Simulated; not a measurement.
# CuO (P-6m2): further runs

One crystal, CuO, is run at these levels: PBE; tasks: single point.

Program: an electronic-structure code. These are calculated values, not measurements. Logs are shortened: lines on timing, memory, paths and dates and some standing lists are left out, and cuts for length are marked.

## Step 1: The structure

The structure is hexagonal, space group P-6m2 (No. 187). The conventional cell has a = 2.836 Å, b = 2.836 Å, c = 2.768 Å, α = 90.00°, β = 90.00°, γ = 120.00°. Cu (site symmetry -6m2) is surrounded by 6 O at 2.14 Å. O (site symmetry -6m2) has 6 Cu at 2.14 Å as nearest neighbours.

Measurements of this composition are mostly on another form, of space group No. 15.

## Step 2: Single point, PBE, 9.06 Å³/atom (volume scaled by 0.94)

The input, input.yaml:

```yaml
crystal:
  lattice:
    - [2.7784246776, 0.0, 0.0]
    - [-1.3892123339, 2.4061863546, 0.0]
    - [0.0, 0.0, 2.7116048266]
  atoms:
    - { symbol: Cu, position: [0.0, 0.0, 0.0] }
    - { symbol: O, position: [0.6666666667, 0.3333333333, 0.5] }
kpoints:
  mp_grid: { grid: [11, 11, 10] }
scf:
  occupations: { method: fermi_dirac, width: 0.05 }
hamiltonian:
  xc: pbe
  pseudopotentials: { kind: all_electron, lapw: { basis_error: 0.0005 } }
output:
  forces: true
  stress: true
  eigenvalues: true
```

Potentials or basis: all-electron LAPW, scalar-relativistic.

Command:

```console
$ dft run input.yaml --threads 1 --pin off --max-ram 3072MiB --backend cpu --events-out ev --progress --plain --runs-dir out
```

The program printed:

```text
Warning: RAYON_NUM_THREADS=1 ignored (pool sized by the plan → 1); use --threads N
LAPW: plane waves up to 10.300 Å⁻¹, error target 5.0e-4 eV per atom; small_component_spin mean_spin; O in spheres of 0.949 Å, 8 of its electrons in bands, Dirac shells []; Cu in spheres of 1.151 Å, 19 of its electrons in bands, Dirac shells [] (how accurate: hamiltonian.pseudopotentials.lapw.basis_error, Limitations)
Engine: dft, x86_64-unknown-linux-gnu
Pseudopotentials: kind: all_electron
Pseudopotential: Cu, LAPW, valence charge 19, lapw/all_electron/scalar/gaussian/Cu, Koelling and Harmon's equation, gaussian nucleus
Pseudopotential: O, LAPW, valence charge 8, lapw/all_electron/scalar/gaussian/O, Koelling and Harmon's equation, gaussian nucleus
Functional definition: PBE
  parameter kappa = 0.804
  parameter beta = 0.06672455060314922
  exchange = pbe_x(kappa = kappa, mu = beta*pi^2/3)
  correlation = pbe_c(beta = beta)
Crystal: 2 atoms, lattice volume = 18.128 Å³
Basis set: ecut = 404.20291338494894 eV, 327 PW (Γ), exchange–correlation at level 2
Bands: 18, of which v1, the nominal top of the filled ones, is band 14 counted from 1 (13 counted from 0)
Symmetry: 12 space group operations
Space group: P-6m2 (ITA 187), of the structure as read, at distance tolerance 2.6e-5 Å
k-points: 96 of 1210 (time reversal used)
Non-local potential: Cu, projectors of the file, none
Non-local potential: O, projectors of the file, none
Initial density: superposition of atomic densities (chi_scale 0.1, normalization cell, long waves kept (reshape's long-wave potential 0.00 eV rms))
Initial wavefunctions: plane waves of lowest kinetic energy (no species holds an atomic orbital)
Functional: x = pbe(κ = 0.804, μ = 0.2195149727645171), c = pbe(β = 0.06672455060314922)
iter 1 solved again at ethr=1.85e-2 eV; its pass at ethr=1.00e-1 eV (dr2=5.01e0 eV) is discarded
SCF iter   1: F=—  HF=-47083.539726 eV  |F-HF|=—  |Δ(HF+E_count)|=         —  Δρ=1.55e-1  dr2=5.01e0  ethr=1.85e-2  ⟨swp⟩=2.0  Hψ=11305  notcnv=0
preconditioner: auto → none  [metal: Δε(μ)=0.006 eV  Ē_g=15.082 eV  σ=0.050 eV  W_gap=0.03  n_scr=8 (ndim 8)  ℏωp=36.0 eV  f_vac=0.000  D(μ)=4.03/eV (n_scr^D=70)  sad-step TF]
SCF iter   2: F=—  HF=-47083.991538 eV  |F-HF|=—  |Δ(HF+E_count)|=   4.52e-1  Δρ=8.91e-2  dr2=1.34e0  ethr=1.85e-2  ⟨swp⟩=2.6  Hψ=5168  notcnv=0
iter 3 solved again at ethr=8.33e-5 eV; its pass at ethr=4.96e-3 eV (dr2=2.25e-2 eV) is discarded
SCF iter   3: F=—  HF=-47080.669106 eV  |F-HF|=—  |Δ(HF+E_count)|=    3.32e0  Δρ=1.26e-2  dr2=2.25e-2  ethr=8.33e-5  ⟨swp⟩=2.0  Hψ=8883  notcnv=0
SCF iter   4: F=—  HF=-47080.576628 eV  |F-HF|=—  |Δ(HF+E_count)|=         —  Δρ=5.42e-3  dr2=5.62e-3  ethr=8.33e-5  ⟨swp⟩=2.0  Hψ=5182  notcnv=0
the basis was enlarged: its passes take 502.6 KiB over the memory plan, 1 of 1 planned eigensolver slots
SCF iter   5: F=—  HF=-47080.571963 eV  |F-HF|=—  |Δ(HF+E_count)|=   4.66e-3  Δρ=1.10e-3  dr2=2.13e-4  ethr=2.08e-5  ⟨swp⟩=2.0  Hψ=4802  notcnv=0
SCF iter   6: F=—  HF=-47080.571858 eV  |F-HF|=—  |Δ(HF+E_count)|=   1.05e-4  Δρ=8.87e-4  dr2=1.69e-4  ethr=7.87e-7  ⟨swp⟩=2.2  Hψ=4814  notcnv=0
SCF iter   7: F=—  HF=-47080.571806 eV  |F-HF|=—  |Δ(HF+E_count)|=   5.19e-5  Δρ=2.25e-4  dr2=1.03e-5  ethr=6.25e-7  ⟨swp⟩=2.0  Hψ=4792  notcnv=0
SCF iter   8: F=—  HF=-47080.571804 eV  |F-HF|=—  |Δ(HF+E_count)|=   1.75e-6  Δρ=4.20e-5  dr2=3.63e-7  ethr=3.82e-8  ⟨swp⟩=2.0  Hψ=4792  notcnv=0
SCF iter   9: F=-47080.571804 eV  HF=-47080.571804 eV  |F-HF|=2.52e-8  |Δ(HF+E_count)|=   9.92e-8  Δρ=7.74e-6  dr2=1.27e-8  ethr=1.34e-9  ⟨swp⟩=2.0  Hψ=4792  notcnv=0
SCF 1 converged in 9 iterations: F = -47080.571804 eV  dr2 = 1.27e-8
SCF converged after 9 iterations
Free energy (F): -47080.571804 eV
Harris-Foulkes:  -47080.571804 eV  (|F-HF|=2.52e-8)
Internal energy: -47080.549280 eV  (E = F + TS)
E sigma→0 (E₀):  -47080.560542 eV
Entropy (-TS):   -0.022524 eV (-11.262 meV/atom)
Fermi energy:    13.824546 eV
--- Per-component energies (eV) ---
  E_band       = -1363.439145
  E_kinetic    = 47854.677323
  E_xc         = -2072.631516
  E_electrostatic = -92862.595087  (all electrons and nuclei)
  E_smearing   = -0.022524  (= −TS)
  E_closure    = 0.000000  (closes the sum)
  E_atoms      = -47071.435960  (free atoms, spherical and without spin; not in F)
  Σ components = -47080.571804   (vs F -47080.571804, Δ=0.00e0)
  Basis errors (estimates in eV, not in F): energy 1.8e-4 per atom: plane waves 1.6e-4 (8.7e-5 summed), levels above the bands 2.5e-136, relativity 2.1e-8, radial functions 2.1e-5, core shells 5.8e-10; eigenvalues (radial functions only) 8.6e-6; not estimated: angular momenta, meshes, grids; target (lapw.basis_error) 5.0e-4; muffin-tin radii O 0.949 Å, Cu 1.151 Å
--- Forces (eV/Å), atoms counted from 1 ---
  atom   1  Cu     0.00000000     0.00000000     0.00000000
  atom   2  O      0.00000000     0.00000000     0.00000000
  max |Σ_I F_I| component: 3.93e-17 eV/Å
--- Stress (GPa, compression-positive) ---
       14.190608       0.000000      -0.000000
        0.000000      14.190608       0.000000
       -0.000000       0.000000       6.013875
  P = ⅓ Tr σ = 11.4650 GPa (114.650 kbar)
--- Band table (eV; the first three rows and the last of 96) ---
  k-point 0: bands = ["-492.4843", "-98.3991", "-55.9010", "-55.7051", "-55.7051", "-5.9745", "9.9174", "9.9174", "10.3326", "10.9406", "11.9828", "11.9828", "13.6592", "13.6592", "15.1502", "29.2113", "30.9132", "30.9132"]
  k-point 1: bands = ["-492.4843", "-98.3989", "-55.9038", "-55.7049", "-55.7049", "-5.8825", "9.5659", "9.9653", "9.9653", "11.1569", "11.8922", "11.8922", "13.6870", "13.6870", "15.7485", "28.6338", "31.1515", "31.1515"]
  k-point 2: bands = ["-492.4843", "-98.3984", "-55.9110", "-55.7043", "-55.7043", "-5.6290", "8.1824", "10.0900", "10.0900", "11.4692", "11.6925", "11.6925", "13.7207", "13.7207", "16.9994", "27.1453", "31.8578", "31.8578"]
  k-point 95: bands = ["-492.4843", "-98.3942", "-55.9252", "-55.7269", "-55.7211", "-3.8796", "7.5386", "7.6469", "9.2316", "11.4900", "12.1861", "12.2704", "13.2521", "14.3845", "19.8277", "21.9844", "26.8551", "29.3066"]
```

Run time: 29 s. Hardware: 1 thread of AMD EPYC 7R43 (Zen 3), shared host; peak memory 0.4 GiB.

What came out:

```yaml
Free_energy: -47080.5718 eV
Pressure: 11.5 GPa
Band_gap_on_the_k_mesh: none (metal or under the smearing width)
```

Caveat: an odd number of electrons without spin polarisation forces a metal; a magnetic or distorted state may lie lower; the run has no spin polarisation; semilocal functionals often make such compounds metallic where correlation or magnetic order opens a gap, which also shifts bond lengths.

## Step 3: Single point, PBE, 9.26 Å³/atom (volume scaled by 0.96)

Changes to input.yaml since step 2:

```diff
@@ -2,5 +2,5 @@
   lattice:
-    - [2.7784246776, 0.0, 0.0]
-    - [-1.3892123339, 2.4061863546, 0.0]
-    - [0.0, 0.0, 2.7116048266]
+    - [2.7979916932, 0.0, 0.0]
+    - [-1.3989958417, 2.4231318872, 0.0]
+    - [0.0, 0.0, 2.7307012645]
   atoms:
```

Potentials or basis: all-electron LAPW, scalar-relativistic.

Command:

```console
$ dft run input.yaml --threads 1 --pin off --max-ram 3072MiB --backend cpu --events-out ev --progress --plain --runs-dir out
```

It took 30 s on 1 thread of AMD EPYC 7R43 (Zen 3), shared host; peak memory 0.41 GiB.

The run converged. Its results:

```
Free energy            : -47080.5939 eV
Pressure               : 7.0 GPa
Band gap on the k mesh : none (metal or under the smearing width)
```

Caveat: an odd number of electrons without spin polarisation forces a metal; a magnetic or distorted state may lie lower; the run has no spin polarisation; semilocal functionals often make such compounds metallic where correlation or magnetic order opens a gap, which also shifts bond lengths.

## Step 4: Single point, PBE, 9.45 Å³/atom (volume scaled by 0.98)

Changes to input.yaml since step 3:

```diff
@@ -2,5 +2,5 @@
   lattice:
-    - [2.7979916932, 0.0, 0.0]
-    - [-1.3989958417, 2.4231318872, 0.0]
-    - [0.0, 0.0, 2.7307012645]
+    - [2.8172887974, 0.0, 0.0]
+    - [-1.4086443937, 2.4398436697, 0.0]
+    - [0.0, 0.0, 2.7495342821]
   atoms:
```

Command:

```console
$ dft run input.yaml --threads 1 --pin off --max-ram 3072MiB --backend cpu --events-out ev --progress --plain --runs-dir out
```

Run time: 31 s. Hardware: 1 thread of AMD EPYC 7R43 (Zen 3), shared host; peak memory 0.4 GiB.

The run converged. Its results:

* Free energy: -47080.6059 eV
* Pressure: 3.0 GPa
* Band gap on the k mesh: none (metal or under the smearing width)

Caveat: an odd number of electrons without spin polarisation forces a metal; a magnetic or distorted state may lie lower; the run has no spin polarisation; semilocal functionals often make such compounds metallic where correlation or magnetic order opens a gap, which also shifts bond lengths.

## Step 5: Single point, PBE, 9.64 Å³/atom

Changes to input.yaml since step 4:

```diff
@@ -2,5 +2,5 @@
   lattice:
-    - [2.8172887974, 0.0, 0.0]
-    - [-1.4086443937, 2.4398436697, 0.0]
-    - [0.0, 0.0, 2.7495342821]
+    - [2.83632511, 0.0, 0.0]
+    - [-1.41816255, 2.4563296, 0.0]
+    - [0.0, 0.0, 2.76811278]
   atoms:
```

Command:

```console
$ dft run input.yaml --threads 1 --pin off --max-ram 3072MiB --backend cpu --events-out ev --progress --plain --runs-dir out
```

Run time: 47 s. Hardware: 1 thread of AMD EPYC 7R43 (Zen 3), shared host; peak memory 0.39 GiB.

The run converged. Its results:

| Quantity | Value |
| --- | --- |
| Free energy | -47080.6088 eV |
| Pressure | -0.5 GPa |
| Band gap on the k mesh | none (metal or under the smearing width) |

Caveat: an odd number of electrons without spin polarisation forces a metal; a magnetic or distorted state may lie lower; the run has no spin polarisation; semilocal functionals often make such compounds metallic where correlation or magnetic order opens a gap, which also shifts bond lengths.

## Step 6: Single point, PBE, 9.84 Å³/atom (volume scaled by 1.02)

Changes to input.yaml since step 5:

```diff
@@ -2,5 +2,5 @@
   lattice:
-    - [2.83632511, 0.0, 0.0]
-    - [-1.41816255, 2.4563296, 0.0]
-    - [0.0, 0.0, 2.76811278]
+    - [2.8551092674, 0.0, 0.0]
+    - [-1.4275546287, 2.4725971575, 0.0]
+    - [0.0, 0.0, 2.786445187]
   atoms:
```

Potentials or basis: all-electron LAPW, scalar-relativistic.

Command:

```console
$ dft run input.yaml --threads 1 --pin off --max-ram 3072MiB --backend cpu --events-out ev --progress --plain --runs-dir out
```

It took 35 s on 1 thread of AMD EPYC 7R43 (Zen 3), shared host; peak memory 0.4 GiB.

The run converged. Its results:

| Quantity | Value |
| --- | --- |
| Free energy | -47080.6036 eV |
| Pressure | -3.7 GPa |
| Band gap on the k mesh | none (metal or under the smearing width) |

Caveat: an odd number of electrons without spin polarisation forces a metal; a magnetic or distorted state may lie lower; the run has no spin polarisation; semilocal functionals often make such compounds metallic where correlation or magnetic order opens a gap, which also shifts bond lengths.

## Step 7: Single point, PBE, 10.03 Å³/atom (volume scaled by 1.04)

Changes to input.yaml since step 6:

```diff
@@ -2,5 +2,5 @@
   lattice:
-    - [2.8551092674, 0.0, 0.0]
-    - [-1.4275546287, 2.4725971575, 0.0]
-    - [0.0, 0.0, 2.786445187]
+    - [2.8736494575, 0.0, 0.0]
+    - [-1.4368247237, 2.4886534331, 0.0]
+    - [0.0, 0.0, 2.8045394939]
   atoms:
```

Command:

```console
$ dft run input.yaml --threads 1 --pin off --max-ram 3072MiB --backend cpu --events-out ev --progress --plain --runs-dir out
```

Wall time 34 s (1 thread of AMD EPYC 7R43 (Zen 3), shared host); peak memory 0.39 GiB.

The run converged. Its results:

```
Free energy            : -47080.5913 eV
Pressure               : -6.5 GPa
Band gap on the k mesh : none (metal or under the smearing width)
```

Caveat: an odd number of electrons without spin polarisation forces a metal; a magnetic or distorted state may lie lower; the run has no spin polarisation; semilocal functionals often make such compounds metallic where correlation or magnetic order opens a gap, which also shifts bond lengths.

## Step 8: Single point, PBE, 10.22 Å³/atom (volume scaled by 1.06)

Changes to input.yaml since step 7:

```diff
@@ -2,5 +2,5 @@
   lattice:
-    - [2.8736494575, 0.0, 0.0]
-    - [-1.4368247237, 2.4886534331, 0.0]
-    - [0.0, 0.0, 2.8045394939]
+    - [2.8919534507, 0.0, 0.0]
+    - [-1.4459767203, 2.5045051563, 0.0]
+    - [0.0, 0.0, 2.8224032844]
   atoms:
```

Command:

```console
$ dft run input.yaml --threads 1 --pin off --max-ram 3072MiB --backend cpu --events-out ev --progress --plain --runs-dir out
```

Wall time 46 s (1 thread of AMD EPYC 7R43 (Zen 3), shared host); peak memory 0.39 GiB.

It converged, with:

```
Free energy            : -47080.5726 eV
Pressure               : -9.0 GPa
Band gap on the k mesh : none (metal or under the smearing width)
```

Caveat: an odd number of electrons without spin polarisation forces a metal; a magnetic or distorted state may lie lower; the run has no spin polarisation; semilocal functionals often make such compounds metallic where correlation or magnetic order opens a gap, which also shifts bond lengths.

## Step 9: The reference run

An earlier run on the cell as given: functional PBE; potentials or basis all-electron LAPW, scalar-relativistic; cutoff 358 eV (chosen from the basis error); basis error allowed 0.001 eV/atom; k mesh 11 × 11 × 10; occupations fermi-dirac, width 0.05 eV; no spin polarisation.

- Pressure: -0.5 GPa
- Band gap on the k mesh: none (metal or under the smearing width)
- Loewdin charges: Cu +1.02; O -0.89 e
